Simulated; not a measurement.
17O NMR of the central transition in SnO under strain

Cell: a COD entry, relaxed with PBE at fixed cell and then changed (z stretched by 3 %, ions relaxed).

```
Sn O
1.0
     2.50000   -2.86000    0.00000
     2.50000    2.86000    0.00000
     0.00000    0.00000   11.45360
Sn O
4 4
Direct
  0.00001 0.99999 0.98280
  0.99999 0.00001 0.48280
  0.49987 0.50013 0.27420
  0.50013 0.49987 0.77420
  0.99999 0.49998 0.37850
  0.00001 0.50002 0.87850
  0.50002 0.00001 0.37850
  0.49998 0.99999 0.87850
```

Sites (sets of like atoms) are named by element and the number of their first atom in this list.

Method: Kohn–Sham DFT, PBE, plane waves and PAW, scalar-relativistic, 420 eV cutoff, Γ-centred 8×8×3 k-points, Fermi–Dirac smearing 0.02 eV.

17O has I = 5/2 and Q = -25.58 mb (Pyykkö 2018); at 21.1 T its Larmor frequency is ν₀ = 121.8 MHz. Only the quadrupole interaction is simulated: positions count from each site's isotropic chemical shift, and J coupling is left out, as are shift anisotropy and dipolar coupling, which fast spinning averages.

Simulated pattern of one O site (fast magic-angle spinning, Gaussian broadening 0.03 kHz):

| offset (kHz) | height |
| --- | --- |
| -1.302 | 0 |
| -1.268 | 0 |
| -1.234 | 5 |
| -1.200 | 8 |
| -1.167 | 8 |
| -1.133 | 9 |
| -1.099 | 9 |
| -1.065 | 9 |
| -1.031 | 9 |
| -0.998 | 10 |
| -0.964 | 11 |
| -0.930 | 24 |
| -0.896 | 33 |
| -0.862 | 36 |
| -0.829 | 39 |
| -0.795 | 42 |
| -0.761 | 48 |
| -0.727 | 60 |
| -0.693 | 100 |
| -0.660 | 93 |
| -0.626 | 75 |
| -0.592 | 68 |
| -0.558 | 66 |
| -0.524 | 65 |
| -0.491 | 65 |
| -0.457 | 67 |
| -0.423 | 71 |
| -0.389 | 79 |
| -0.355 | 100 |
| -0.322 | 94 |
| -0.288 | 74 |
| -0.254 | 65 |
| -0.220 | 59 |
| -0.186 | 54 |
| -0.153 | 51 |
| -0.119 | 48 |
| -0.085 | 43 |
| -0.051 | 13 |
| -0.017 | 0 |
| 0.016 | 0 |

**Question.** Which |C_Q| and η does the pattern imply?

**Answer.** The pattern spans 1.18 kHz before broadening and its centre of gravity is at -0.508 kHz, which fixes P_Q; the places of the horns and steps fix η. That gives P_Q = 3.21 MHz, |C_Q| = 3.13 MHz and η = 0.41. The sign of C_Q can't be read from the pattern.

Without spin–orbit coupling (the program notes it for Sn) the gradients can shift by some per cent, and by up to a factor of two, as the program warns. The database positions were far from equilibrium, so the relaxed structure may not be the compound's real one.

The relaxation (4 steps) took 48 s of wall time (45 s of CPU time) and 0.61 GiB at its peak, on 1 thread of Intel Xeon 6975P-C (Granite Rapids) (x86_64; 16 cores open to the job, memory cap 3.0 GiB, no GPU), a shared host with a load of 0.5 a core.
